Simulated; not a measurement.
The elements of this relaxed trial crystal are hidden behind letters.

```
lattice vectors (Å)
   0.0000    2.4044    2.4044
   2.4044    0.0000    2.4044
   2.4044    2.4044    0.0000
fractional positions
X 0.7500 0.7500 0.7500
Z 0.5000 0.5000 0.5000
```

Theory: DFT PBE, scalar-relativistic, plane waves, PAW. Settings of the last relaxation (2-atom cell): 420 eV, 10×10×10 k points, Gaussian smearing of 0.02 eV, no spin polarisation.

```
Space group                                 : F-43m (No. 216)
Conventional cell                           : a = 4.809 Å
Volume per atom                             : 13.90 Å³
Density                                     : 5.12 g/cm³
Energy over the elements                    : −0.027 eV/atom
Gap on the 10×10×10 mesh of the 2-atom cell : 1.20 eV
```

Energies are uncorrected and count from the elements' standard states at the same level.

**Question.** X is a p-block element of period 2 and Z is a p-block element of period 4. Which elements are they?

**Answer.** X = B, Z = As, so the formula is BAs, here in the zinc blende type. Density times volume gives a mean mass of 5.12 × 13.90/1.6605 = 42.9 u per atom, and this set has 42.9 u. B is surrounded by 4 As at 2.08 Å; around As lie 4 B at 2.08 Å. Other sets within the hints have nearly the same mass, so mass alone doesn't settle it; this one was computed.

Kohn–Sham gaps at this level usually fall short of measured ones. A later test with randomly moved atoms came back to the same energy, though modes that don't fit the test's cell weren't probed.

Wall time of the runs, where recorded: PBE single point (4 atoms), 11 s; PBE cell relaxation (2 runs, 2 to 4 atoms), 4.1 s to 5.1 min each. They ran on one thread of Arm Neoverse V1. Launch command: `dft run input.yaml --threads 1 --pin off --max-ram 2560MiB --backend cpu --events-out ev --progress --plain --runs-dir out`. This isn't a like-for-like benchmark. The hosts were shared, and the program was a development build.
